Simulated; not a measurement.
**Be started on a Zn site in chalcopyrite ZnSnP2, 64 atoms, charge 0**

All numbers come from an electronic-structure code (PAW, plane waves, no spin–orbit coupling) at the single k point (¼, ¼, ¼) without its symmetry partners. The atoms were relaxed with PBEsol in a fixed cell; other functionals are single points on those atoms unless said otherwise. The valence top and gap of the host come from its small cell on a dense mesh, with the band extrema sought between the mesh points, lined up by the mean potential, PBEsol gap 0.80 eV, HSE06 gap 1.72 eV.

Cell: a = 11.244 Å, b = 11.244 Å, c = 11.281 Å, α = 90.00°, β = 90.00°, γ = 90.00°.

Nearest atoms after relaxation, from the placed atom (for vacancies from the middle of the vacant sites): P at 2.21 Å, P at 2.21 Å, P at 2.22 Å, P at 2.22 Å.

Chemical potentials μ are those of reference phases of the elements at zero temperature by the same functional (the usual solids, diamond for C, grey Sn, and the molecules H2, N2, O2, F2, Cl2, Br2 and S8).

```tsv
functional	E(defect) − E(host) − Σ nμ + q·E_VBM (eV)	monopole (eV)	alignment (eV)	formation energy at E_F = VBM (eV)	moment (μB)	wall time, shared host
PBEsol	-0.06	0.00	0.00	-0.06	0 (no spin)	6.7 s on NVIDIA GB200 (relaxation)
HSE06	-0.09	0.00	0.00	-0.09	0 (no spin)	27 s on NVIDIA GB200
```

HSE06 one-electron levels near the gap (the ten most localised at most), from the host's valence top:

```tsv
level (eV)	spin	filling	atoms sharing it	element of the atom with most weight
-0.28	both	2.00	50.2	spread
1.99	both	0.00	57.3	spread
```

All elements are taken at their own reference at once; growth conditions shift these energies, within the limits that competing phases set.

One k point and a cell of this size can leave errors of several tenths of an eV in such numbers.
